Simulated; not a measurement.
**Forms of Sn₂TeAs₄: one energy to predict**

The calculation used DFT PBE, scalar-relativistic, plane waves, PAW. All cells share a 420 eV cutoff and Γ-centred k meshes spaced about 0.3 Å⁻¹ or finer (0.25 for metals, 2π included). No spin polarisation.

These are static total energies at zero pressure. Rows are sorted by volume; energies count from the lowest form computed. Coordination counts As or Te atoms around Sn (for each partner element, those within 1.25 times its shortest distance or 1.15 times the sum of covalent radii, where it is the nearest in units of that sum or under 1.3; a plus sign parts groups by distance over the sum of covalent radii). The table shows 5 of 6 forms computed.

```
row    form    source  atoms  coordination  V (Å³/atom)  gap on mesh (eV)  ΔE (meV/atom)
  1    R-3m  invented      7          Sn 6         24.4                 0             25
  2    R-3m  invented      7        Sn 3+3         25.8                 0              0
  3     I-4  invented      7          Sn 4         27.9                 0              ?
  4   P-42m  invented      7          Sn 4         28.7                 0             62
  5  I4/mmm  invented      7          Sn 4         30.1                 0             96
```

The cell of row 3:

Space group I-4 (No. 82). a = 5.848 Å, b = 5.848 Å, c = 11.438 Å, α = 90.00°, β = 90.00°, γ = 90.00°
```tsv
atom	site	symmetry	x	y	z
Sn	2d	-4..	0.5000	0.0000	0.2500
Sn	2b	-4..	0.5000	0.5000	0.0000
Te	2a	-4..	0.0000	0.0000	0.0000
As	8g	1	0.8053	0.3114	0.1630
```

**Question.** Estimate the missing energy, and say where the row ranks.

**Answer.** 105 meV/atom, which puts it above row 5, the highest in the table. Counting As or Te atoms around Sn, row 3 has Sn 4 and the lowest form (row 2) has Sn 3+3. The lowest form (row 2) holds As–As nets (shortest 2.59 Å); in row 3 the shortest As–As distance is 3.00 Å.

An observed structure of this formula, if there is one, may be missing.

The k mesh leaves some 4 meV/atom of noise in the energy of each metallic cell. Weakly bound directions are ill-defined at this level, which has no dispersion term (R-3m at 25.8 Å³/atom), and this can change margins and order among such cells. Spin–orbit coupling, which can matter for Te, is left out. Even the lowest of the cells shown lies +0.05 eV/atom against the elements. Cells relaxed within their symmetry can be saddle points. Some candidate types were left out of the draw beforehand, so a known form may be missing.

Cost: 12 of the runs behind this (PBE cell relaxation; inputs of 7 atoms) needed 42 s to 15 min of wall time each (median 2.3 min), on one thread of Intel Xeon Platinum 8488C (Sapphire Rapids). Launch command: `dft run input.yaml --threads 1 --pin off --max-ram 2560MiB --backend cpu --events-out ev --progress --plain --runs-dir out`. The hosts were shared, so the times are rough. The program was a development build.
